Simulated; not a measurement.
Input

```yaml
crystal:
  lattice:
    - [0.0, 2.0707127538, 2.0707127538]
    - [2.0707127538, 0.0, 2.0707127538]
    - [2.0707127538, 2.0707127538, 0.0]
  atoms:
    - { symbol: Ta, position: [0.0, 0.0, 0.0] }
hamiltonian:
  xc: lda
  pseudopotentials:
    kind: paw_fr
    paw:
      Ta: "pseudopotentials/Ta.paw"
basis:
  ecutwfc: 420
  fft_grid_basis: typed
kpoints:
  mp_grid: { grid: [13, 13, 13], shift: [0, 0, 0] }
magnetization:
  noncollinear: true
  spin_orbit: true
scf:
  occupations: { method: fermi_dirac, width: 0.1 }
```

and its output:

```
Warning: the record states the generating functional pbe (its physics header spells it `PBE`), which answers neither for hamiltonian.xc's functional nor for the lda family's — results may be inconsistent (PPs are generated against a specific XC)
Engine: dft, aarch64-unknown-linux-gnu
Pseudopotentials: kind: paw_fr
Pseudopotential: Ta, paw_fr, valence charge 13, recommended cutoff 420 eV (normal) 
Functional definition: SPW92
  exchange = slater_x
  correlation = pw_c
non-collinear run that drives no moment, with spin-orbit: no starting moment large enough to seed its density (crystal.atoms[].spin), no starting occupations that ask for one, no magnetisation constraint and no magnetic field, so the semilocal B_xc is pinned to zero
Crystal: 1 atoms, lattice volume = 17.758 Å³
Basis set: ecut = 420 eV, 331 PW (Γ)
Bands: 22, of which v1, the nominal top of the filled ones, is band 13 counted from 1 (12 counted from 0)
Symmetry: 48 space group operations + 48 with time reversal
Magnetic group: BNS 225.117 (UNI 1619), of the structure as read, at distance tolerance 2.6e-5 Å
k-points: 84 of 2197
Projection manifold: j_resolved (fully-relativistic pseudo-atomic orbitals)
Non-local potential: Ta, projectors of the file, l = 0: 3, l = 1: 4, l = 2: 4, l = 3: 2
PAW form: soft (Blöchl's): semilocal exchange-correlation on the pseudo side does not see the compensation charge
PAW frozen core: Ta, regenerated for the run's functional, and the local potential with it (the file was generated under x = pbe(κ = 0.804, μ = 0.2195149727645171), c = pbe(β = 0.06672455060314922))
PAW one-centre angular grid: Ta, 590 points (default); XC on 64 Gauss nodes
Initial density: superposition of atomic densities (chi_scale 0.1, normalization cell)
Initial wavefunctions: pseudopotential atomic-orbital guess
Functional: x = slater, c = lda
SCF iter   1: F=—  HF=-9704.123788 eV  |F-HF|=—  |Δ(HF+E_count)|=         —  Δρ=4.31e-2  dr2=2.84e-1  dr2_m=0.00e0 (ungated)  ethr=3.10e-3  |M|=0.00e0 ∫|m|=0.00e0 μB  |m|>n=0.0e0 m-floor=0.0e0 τ_xc=0.0e0  β_m=0.30  ⟨swp⟩=6.1  Hψ=4645  notcnv=0  defer=10
SCF iter   2: F=—  HF=-9704.048749 eV  |F-HF|=—  |Δ(HF+E_count)|=   7.50e-2  Δρ=2.65e-2  dr2=9.00e-2  dr2_m=0.00e0 (ungated)  ethr=2.18e-3  |M|=0.00e0 ∫|m|=0.00e0 μB  |m|>n=0.0e0 m-floor=0.0e0 τ_xc=0.0e0  β_m=0.50  ⟨swp⟩=2.0  Hψ=1508  notcnv=0  defer=148
SCF iter   3: F=—  HF=-9704.027119 eV  |F-HF|=—  |Δ(HF+E_count)|=   2.16e-2  Δρ=4.35e-3  dr2=1.39e-3  dr2_m=0.00e0 (ungated)  ethr=6.92e-4  |M|=0.00e0 ∫|m|=0.00e0 μB  |m|>n=0.0e0 m-floor=0.0e0 τ_xc=0.0e0  β_m=0.65  ⟨swp⟩=3.1  Hψ=1596  notcnv=0  defer=168
SCF iter   4: F=—  HF=-9704.027670 eV  |F-HF|=—  |Δ(HF+E_count)|=   5.50e-4  Δρ=1.44e-4  dr2=1.11e-6  dr2_m=0.00e0 (ungated)  ethr=1.07e-5  |M|=0.00e0 ∫|m|=0.00e0 μB  |m|>n=0.0e0 m-floor=0.0e0 τ_xc=0.0e0  β_m=0.74  ⟨swp⟩=2.0  Hψ=1307  notcnv=0  defer=168
SCF iter   5: F=—  HF=-9704.027674 eV  |F-HF|=—  |Δ(HF+E_count)|=   4.00e-6  Δρ=3.53e-5  dr2=8.47e-8  dr2_m=0.00e0 (ungated)  ethr=7.69e-10  |M|=0.00e0 ∫|m|=0.00e0 μB  |m|>n=0.0e0 m-floor=0.0e0 τ_xc=0.0e0  β_m=0.84  ⟨swp⟩=3.0  Hψ=2176  notcnv=0
SCF iter   6: F=-9704.027674 eV  HF=-9704.027674 eV  |F-HF|=1.36e-10  |Δ(HF+E_count)|=   4.83e-8  Δρ=1.34e-6  dr2=2.04e-10  dr2_m=0.00e0 (ungated)  ethr=6.52e-10  |M|=0.00e0 ∫|m|=0.00e0 μB  |m|>n=0.0e0 m-floor=0.0e0 τ_xc=0.0e0  ⟨swp⟩=1.0  Hψ=2458  notcnv=0
SCF 1 converged in 6 iterations: F = -9704.027674 eV  dr2 = 2.04e-10
SCF converged after 6 iterations
Magnetization: |M| = 0.0000 μB,  M = (+0.0000, +0.0000, +0.0000) μB
Absolute magnetization: 0.0000 μB (∫|m|)
  site 0: m = (+0.0000, +0.0000, +0.0000) μB, |m| = 0.0000 μB  (R = 1.21 Å)
Free energy (F): -9704.027674 eV
Harris-Foulkes:  -9704.027674 eV  (|F-HF|=1.36e-10)
Internal energy: -9703.988153 eV  (E = F + TS)
E sigma→0 (E₀):  -9704.007913 eV
Entropy (-TS):   -0.039521 eV (-39.521 meV/atom)
Fermi energy:    18.926226 eV
--- Per-component energies (eV) ---
  E_band       = -105.987587
  E_kinetic    = 366.818947
  E_local      = -545.940932  (includes V_loc(G=0)·N_el)
  E_nonlocal   = 17.325508
  E_hartree    = 188.721726
  E_xc         = -216.648808
  E_vxc        = -204.021124  (∫ρ·V_xc dr)
  E_paw        = -8167.479979  (= ΣΔE_a)
  E_vpaw       = -117.613931  (= ΣTr[D̂ρ^β])
  E_aug_tail   = 0.000146  (compensation charges beyond the density's cutoff)
  E_ewald      = -1347.053765
  E_core_change = 0.269003  (= ΣΔE_core)
  E_smearing   = -0.039521  (= −TS)
  E_closure    = 0.000000  (closes the sum)
  Σ components = -9704.027674   (vs F -9704.027674, Δ=0.00e0)
```

Command:

```sh
dft run input.yaml --threads 2 --pin off --max-ram 5120MiB --backend cpu --events-out ev --progress --plain --runs-dir out
```

On 2 threads of Arm Neoverse V2 (shared host) this took about 1.5 s of wall time and 2.7 s of CPU time.
